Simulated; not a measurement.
Elements on the sites of an ideal zinc blende lattice, at a guessed lattice constant:

```
CELL_PARAMETERS angstrom
2.22280 2.22280 4.44560
-2.22280 -2.22280 4.44560
6.66840 -4.44560 2.22280
ATOMIC_POSITIONS crystal
N 0.57500 0.87500 0.60000
N 0.47500 0.37500 0.80000
N 0.97500 0.87500 0.80000
N 0.37500 0.87500 0.00000
N 0.77500 0.87500 0.20000
N 0.67500 0.37500 0.40000
N 0.17500 0.87500 0.40000
N 0.07500 0.37500 0.60000
N 0.87500 0.37500 0.00000
N 0.27500 0.37500 0.20000
Al 0.20000 0.00000 0.60000
Al 0.60000 0.00000 0.80000
Al 0.30000 0.50000 0.40000
Al 0.80000 0.00000 0.40000
Al 0.70000 0.50000 0.60000
Ga 0.10000 0.50000 0.80000
Ga 0.00000 0.00000 0.00000
Ga 0.40000 0.00000 0.20000
Ga 0.50000 0.50000 0.00000
Ga 0.90000 0.50000 0.20000
```

Cell and atoms were relaxed without symmetry on coarser meshes and computed once more. Theory: DFT PBE, scalar-relativistic, plane waves, PAW.

Settings: cutoff 420 eV, Γ-centred mesh 5×5×3 on the computed 20-atom cell, Gaussian smearing of 0.02 eV; no spin polarisation.

The relaxation ran on 3×3×2 (shifted) and then 4×4×2 k points with a smearing of 0.1 eV, from sites shaken by 0.02 Å.

Problem. What does the relaxation give?

Solution. A volume of 11.20 Å³/atom and a gap on the mesh of 2.48 eV. It lies 0.89 eV/atom below the elements' standard states (static lattices, no corrections for gases). The atoms leave their sites by 0.05 Å (root mean square) and 0.07 Å at most, and the cell stretches by up to 0.0 % at fixed volume.

```yaml
crystal:
  lattice:
    - [2.23685, 2.23673, 4.47369]
    - [-2.23693, -2.23707, 4.47390]
    - [6.71229, -4.47553, 2.23701]
  atoms:
    - { symbol: N, position: [0.57267, 0.87335, 0.60044] }
    - { symbol: N, position: [0.48451, 0.36929, 0.79380] }
    - { symbol: N, position: [0.97201, 0.88195, 0.79384] }
    - { symbol: N, position: [0.38293, 0.88046, 0.99418] }
    - { symbol: N, position: [0.77626, 0.88010, 0.20706] }
    - { symbol: N, position: [0.66643, 0.37149, 0.40734] }
    - { symbol: N, position: [0.16805, 0.87098, 0.40613] }
    - { symbol: N, position: [0.07317, 0.37059, 0.59356] }
    - { symbol: N, position: [0.87756, 0.37832, 0.00033] }
    - { symbol: N, position: [0.27643, 0.38009, 0.20557] }
    - { symbol: Al, position: [0.20096, 0.00036, 0.59864] }
    - { symbol: Al, position: [0.60204, 0.00049, 0.79590] }
    - { symbol: Al, position: [0.29872, 0.50065, 0.40276] }
    - { symbol: Al, position: [0.79754, 0.00079, 0.40505] }
    - { symbol: Al, position: [0.70024, 0.50082, 0.59906] }
    - { symbol: Ga, position: [0.10257, 0.50076, 0.79549] }
    - { symbol: Ga, position: [0.00070, 0.00025, 0.99909] }
    - { symbol: Ga, position: [0.39852, 0.00045, 0.20275] }
    - { symbol: Ga, position: [0.50050, 0.50078, 0.99850] }
    - { symbol: Ga, position: [0.89759, 0.50080, 0.20508] }
```

The gap is read on a mesh, which can miss the band edges, so it can be too wide.

Cost: 2 runs of about 1.7 core-minutes in all (earlier runs that led there not counted), on Intel Xeon 6975P-C (Granite Rapids) (shared hosts).